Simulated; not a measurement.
The cell below belongs to a search over invented structures; it isn't taken from experiment.

Input and command of a plane-wave DFT calculation:

```yaml
crystal:
  lattice:
    - [5.858265, 0.0, 0.0]
    - [-2.9291325, 5.07340631, 0.0]
    - [0.0, 0.0, 5.97209013]
  atoms:
    - { symbol: Dy, position: [0.0, 0.0, 0.0] }
    - { symbol: I, position: [0.94982021, 0.45591176, 0.5] }
    - { symbol: I, position: [0.54408824, 0.49390845, 0.5] }
    - { symbol: I, position: [0.50609155, 0.05017979, 0.5] }
basis:
  ecutwfc: 630
kpoints:
  mp_grid: { grid: [3, 3, 3] }
hamiltonian:
  xc: pbe
  pseudopotentials:
    kind: paw
    paw: { Dy: "pseudopotentials/pbe/nc/lanthanide_3plus/Dy.nc.paw" }
scf:
  occupations: { method: gaussian, width: 0.15 }
  lower_state_search: "off"
output:
  forces: true
  stress: true
  eigenvalues: true
relax:
  adjacent_minimum: "off"
  f_tol: 0.08
  max_steps: 16
  cell: { stress_tol: 0.8 }
```

```bash
dft run input.yaml --threads 1 --pin off --max-ram 2816MiB --backend cpu --events-out ev --progress --plain --runs-dir out
```

Processor: Arm Neoverse V2, 1 thread, on a host shared with other jobs.

Question: How long does it run, and how much memory does it take?

Answer: About 120 s, peak memory 0.46 GiB. It solves 38 bands at 6 k points (after reduction by symmetry) with about 7517 plane waves (on the last cell), in 113 SCF iterations over 15 ionic steps.

With its 4f electrons in the core of a norm-conserving potential, the lanthanide is trivalent by construction, without f bands, f moments or other valences.
